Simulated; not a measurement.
**Structure search: one VIrC6N6 candidate**

The calculation used an electronic-structure code, DFT PBE, scalar-relativistic, plane waves, PAW. Cutoff 420 eV, Gaussian smearing, Γ-centred meshes. Cell and atoms relax first on a coarse mesh and then on a finer one. In between, the cell is made exact in the group found at 0.06 Å. In metals the finer mesh still leaves noise of several meV/atom or more. The steps can't lower the symmetry of their start, moments included. Collinear spin, starting moments 2 -1 0 0 0 0 0 0 0 0 0 0 0 0 μB in the order of the atoms.

Recipe of this trial structure of VIrC6N6: cyanide-bridged rock-salt net of two metals, 0 guest cations a cell (Fm-3m, No. 225). The dimensions are guesses.

```
V Ir C N
1.0
     0.00000    5.09450    5.09450
     5.09450    0.00000    5.09450
     5.09450    5.09450    0.00000
V Ir C N
1 1 6 6
Direct
  0.50000 0.50000 0.50000
  0.00000 0.00000 0.00000
  0.81186 0.18814 0.18814
  0.18814 0.81186 0.18814
  0.18814 0.18814 0.81186
  0.18814 0.81186 0.81186
  0.81186 0.18814 0.81186
  0.81186 0.81186 0.18814
  0.69703 0.30297 0.30297
  0.30297 0.69703 0.30297
  0.30297 0.30297 0.69703
  0.30297 0.69703 0.69703
  0.69703 0.30297 0.69703
  0.69703 0.69703 0.30297
```

Energies over the elements count from the elements' standard structures at the same level (N₂ as a molecule), with no fitted energy shifts.

Q: What does it relax into?

A: The symmetry stays Fm-3m (No. 225). The volume per atom grows by 6.8 %, from 18.9 to 20.2 Å³. The shortest distance stays 1.17 Å (C–N). Conventional cell: a = 10.414 Å. Around V lie 6 N at 2.03 Å; Ir has 6 C at 2.01 Å; C has 1 N at 1.17 Å and 1 Ir at 2.01 Å; around N lie 1 C at 1.17 Å and 1 V at 2.03 Å.

```cif
data_structure
_symmetry_space_group_name_H-M 'Fm-3m'
_symmetry_Int_Tables_number 225
_cell_length_a 10.4140
_cell_length_b 10.4140
_cell_length_c 10.4140
_cell_angle_alpha 90.000
_cell_angle_beta 90.000
_cell_angle_gamma 90.000
_cell_volume 1129.43
loop_
_atom_site_label
_atom_site_type_symbol
_atom_site_symmetry_multiplicity
_atom_site_Wyckoff_symbol
_atom_site_fract_x
_atom_site_fract_y
_atom_site_fract_z
_atom_site_occupancy
V1 V 4 b 0.50000 0.00000 0.00000 1
Ir1 Ir 4 a 0.00000 0.00000 0.00000 1
C1 C 24 e 0.19311 0.00000 0.00000 1
N1 N 24 e 0.30513 0.00000 0.00000 1
```

Q: How does it come out in energy, and is it a metal?

A:

| Item | Value |
| --- | --- |
| Energy over the elements | +0.06 eV/atom |
| Gap on the 6×6×6 mesh of the 14-atom cell | 0 eV (a metal) |
| Net moment per atom | 0.14 μB |
| Moment by site | V 1.4 μB |

It can't be a ground state, since the elements alone are lower.

The last run used collinear spin and Gaussian smearing of 0.10 eV. Spin–orbit coupling, which can matter for Ir, is left out. The reference form of C is held partly by dispersion forces, which this level lacks. Another magnetic order may lie lower. A structure relaxed within its symmetry needn't be a true minimum. In all, the 3 runs took 110 s on 1 thread of AMD EPYC 9R45 96-Core Processor (Zen 5), on a shared host. Site moments count only spheres around the atoms; the net moment includes the space between them.
